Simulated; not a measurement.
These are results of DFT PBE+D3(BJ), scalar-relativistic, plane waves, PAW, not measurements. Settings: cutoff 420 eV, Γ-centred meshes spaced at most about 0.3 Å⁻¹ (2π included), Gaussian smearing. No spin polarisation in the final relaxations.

These are static total energies at zero pressure.

Two forms of GeCl2 were relaxed alike.

A.

```
CELL_PARAMETERS angstrom
2.33038 1.34544 4.48013
-2.33038 1.34544 4.48013
0.00000 -2.69089 4.48013
ATOMIC_POSITIONS crystal
Ge 0.34961 0.34961 0.34961
Cl 0.02175 0.02175 0.02175
Cl 0.51836 0.51836 0.51836
```

B.

```
CELL_PARAMETERS angstrom
6.15355 -1.95189 0.00000
6.15355 1.95189 0.00000
-1.61968 0.00000 7.05484
ATOMIC_POSITIONS crystal
Ge 0.46032 0.02215 0.23221
Ge 0.97785 0.53968 0.76779
Cl 0.80889 0.44433 0.32954
Cl 0.31701 0.93575 0.91719
Cl 0.06425 0.68299 0.08281
Cl 0.55567 0.19111 0.67046
```

**Question.** Which is lower in energy, and by how much?

**Answer.** B is lower, by 81 meV/atom. A has space group R3m (No. 160), 28.1 Å³/atom and a gap of 2.98 eV on its mesh; B has space group C2 (No. 5), 28.2 Å³/atom and a gap of 2.67 eV. Counting Cl atoms around Ge (those within 1.25 times the shortest such distance or 1.15 times the sum of covalent radii; a plus sign parts nearer from farther groups), A has Ge 1+3 and B has Ge 5. Both come from invented guesses.

Kohn–Sham gaps at this level usually fall short of measured ones. Cells relaxed within their symmetry can be saddle points. The C2 cell of GeCl2 came from shaking the R3m one.

The C2 form is clearly preferred over R3m, and since the volumes per atom are almost equal, denser packing is not the reason. The coordinates point to a change in bonding. In R3m, each Ge has one short bond to a terminal Cl and three longer, nearly coplanar contacts to the other Cl, an awkward arrangement for Ge(II). In C2 both kinds of Cl bridge, and the five contacts spread from short to distinctly weak, so the count of five does not mean five equal bonds. Such lopsided surroundings are typical of a lone pair with mixed Ge s and p character, and the freedom to distort this way probably accounts for much of the energy gain, though the dispersion term may also contribute. The more stable form has the smaller gap, perhaps because the more extensive bridging broadens the bands. The comparison ranks only these two structures and says nothing about stability against disproportionation into germanium and its tetrachloride.

Run times: of two of the runs behind this (PBE+D3(BJ) cell relaxation; inputs of 3 to 6 atoms), the shorter needed 10 s of wall time and the longer 4.1 min, on one thread of Arm Neoverse V2. Launch command: `dft run input.yaml --threads 1 --pin off --max-ram 3072MiB --backend cpu --events-out ev --progress --plain --runs-dir out`. The hosts were shared with other jobs. The program was a development build.
